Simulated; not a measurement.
# Two states of FeAs

```
CELL_PARAMETERS angstrom
5.21997 2.60999 2.60999
2.60999 5.21997 2.60999
2.60999 2.60999 5.21997
ATOMIC_POSITIONS crystal
Fe 0.00000 0.00000 0.00000
Fe 0.50000 0.50000 0.50000
As 0.25000 0.25000 0.25000
As 0.75000 0.75000 0.75000
```

Level: PBE, with U_eff = 1.84 eV on Fe d (all-electron-ortho-atomic projectors); 420 eV; 6×6×6 Γ-centred mesh; fermi-dirac occupations (width 0.1 eV); the program, fixed geometry.

State A: Fe1 up, Fe2 down (collinear spin). State B: Fe1 up, Fe2 up (collinear spin).

Q: Compare the two self-consistent states.

A: State B is lower by 30.9 meV an atom at zero smearing; in free energy at this smearing B lies -25.4 meV an atom from A.

| state | free energy (meV/atom) | largest moment in a small sphere (μB) | net moment (μB/cell) | gap on mesh (eV) | pressure (GPa) | largest force (eV/Å) |
| --- | --- | --- | --- | --- | --- | --- |
| A | 25.4 | 3.22 | 0.00 | metal | -0.8 | 0.00 |
| B | 0.0 | 3.03 | 6.01 | metal | -3.5 | 0.08 |

Origin: a known structure type with other elements, at an estimated volume, so it need not be a known compound. Caveats: the state breaks the symmetry of the cell; the k mesh is coarse if the cell is a metal.

Of two timed runs behind this (inputs of 4 atoms), the shorter took 49 s of wall time and the longer 4.4 min, on one thread (processor not recorded). The program was a development build.
